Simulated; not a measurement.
Theory: DFT PBE, scalar-relativistic, plane waves, PAW. Settings: cutoff 420 eV, Γ-centred meshes spaced at most about 0.3 Å⁻¹ (2π included), Gaussian smearing. No spin polarisation in the final relaxations.

Temperature and zero-point effects are left out.

Compare these two cells of LiBH4, each relaxed at this level.

1.

```
Li B H
1.0
     4.16529    0.00000    0.00000
     2.08070    3.70847    0.00000
     1.06394   -0.00331    6.61060
Li B H
2 2 8
Direct
  0.58080 0.71597 0.92796
  0.29609 0.28419 0.42809
  0.34093 0.33597 0.05088
  0.67552 0.66395 0.55073
  0.22602 0.13902 0.13717
  0.58059 0.18541 0.90673
  0.08709 0.61039 0.99087
  0.90727 0.57623 0.66633
  0.48210 0.42580 0.16726
  0.69515 0.38836 0.49292
  0.36434 0.86237 0.63722
  0.76410 0.81233 0.40522
```

2.

```
Li B H
1.0
     4.92887    0.00000    0.00000
    -2.46443    4.26852    0.00000
     0.00000    0.00000    7.87863
Li B H
2 2 8
Direct
  0.33333 0.66667 0.93180
  0.66667 0.33333 0.43180
  0.66667 0.33333 0.05028
  0.33333 0.66667 0.55028
  0.93493 0.46746 0.99797
  0.53254 0.46746 0.99797
  0.53254 0.06507 0.99797
  0.33333 0.66667 0.70471
  0.66667 0.33333 0.20471
  0.46746 0.93493 0.49797
  0.46746 0.53254 0.49797
  0.06507 0.53254 0.49797
```

Question: Which is lower in energy, and by how much?

Answer: Cell 1 is lower, by 80 meV/atom. Cell 1 has space group P1 (No. 1), 8.5 Å³/atom and a gap of 6.60 eV on its mesh; cell 2 has space group P6_3mc (No. 186), 13.8 Å³/atom and a gap of 6.59 eV. Counting H atoms around B and Li (those within 1.25 times the shortest such distance or 1.15 times the sum of covalent radii), cell 1 has Li 8, B 4 and cell 2 has Li 4, B 4. The denser one is the lower, and pressure would at first widen the difference. In cell 1, around Li on its first site lie 8 H at 1.97–2.28 Å, 1 B at 2.32 Å and 2 B at 2.47–2.50 Å; around B on its first site lie 4 H at 1.22–1.23 Å, 1 Li at 2.32 Å and 2 Li at 2.47–2.50 Å; H on its first site has 1 B at 1.22 Å, 3 H at 2.01–2.03 Å and 2 Li at 2.12–2.19 Å; 9 more sites not described. In cell 2, around Li lie 4 H at 1.78–1.79 Å; B is surrounded by 4 H at 1.22 Å; H on a site of symmetry m is surrounded by 1 B at 1.22 Å and 1 Li at 1.78 Å; 1 more site not described. Both come from invented guesses. The part of the Crystallography Open Database at hand lists LiBH4 in space groups No. 40, 62, 186; sharing a group (P6_3mc) doesn't make a cell the listed structure.

Kohn–Sham gaps at this level usually fall short of measured ones. With hydrogen, zero-point motion can shift such differences by 10 meV/atom or more. Cells relaxed within their symmetry can be saddle points. The P1 cell of LiBH4 came from shaking the P6_3mc one.

Of two of the runs behind this (PBE cell relaxation; inputs of 12 atoms), the shorter took 4.4 s of wall time and the longer 27 s, on 4 threads of Arm Neoverse V1. Launch command: `dft run input.yaml --threads 4 --pin off --max-ram 8192MiB --backend cpu --events-out ev --progress --plain --runs-dir out`. The hosts were shared, so the times are rough. The program was a development build.
